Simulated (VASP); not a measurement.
## MgO: single point with PBE

The system is MgO.

```
Mg O
1.0
    -1.50304    1.50304    2.12773
     1.50304   -1.50304    2.12773
     1.50304    1.50304   -2.12773
Mg O
1 1
Direct
  0.74998 0.74998 0.00000
  0.25002 0.25002 0.00000
```

The cell was built by a generator and needn't be a form met in nature.

```json
{"Program": "VASP 6.6.1", "Task": "single point", "Functional": "PBE", "Potentials or basis": "VASP PAW PBE potentials, release 64 (Mg, O)", "Cutoff": "520 eV", "k mesh": "8 × 8 × 8", "Occupations": "gaussian, width 0.1 eV", "Spin": "no spin polarisation", "Dipole correction": "no", "Further INCAR settings": "ALGO = Normal; EDIFF = 1e-06; NBANDS = 11"}
```

| Item | Value |
| --- | --- |
| Pressure | -0.6 GPa |
| Band gap on the k mesh | 4.45 eV, direct |

Stress tensor (GPa, compression positive):
```
-0.57  0.00  0.00
 0.00 -0.57  0.00
 0.00  0.00 -0.74
```

Levels at points of the mesh, in eV from the valence-band top:
```
           k point  band 1  band 2  band 3  band 4  band 5  band 6  band 7  band 8
(0.00, 0.00, 0.00)  -17.12    0.00    0.00    0.00    4.45   15.63   15.64   15.64
(0.50, 0.00, 0.00)  -15.91   -4.49   -0.62   -0.62    7.71   12.28   16.00   16.02
(0.50, 0.50, 0.00)  -15.66   -3.97   -1.31   -1.31    9.08    9.66   12.80   18.52
(0.50, 0.50, 0.50)  -15.66   -3.97   -1.31   -1.31    9.09    9.66   12.79   18.54
```

It took 17 s on 1 thread of AMD EPYC 7R43 64-Core Processor (Zen 3), with other jobs on the host, peak memory 0.11 GiB.

Expect the measured gap to be larger: semilocal functionals such as PBE lack the derivative discontinuity.
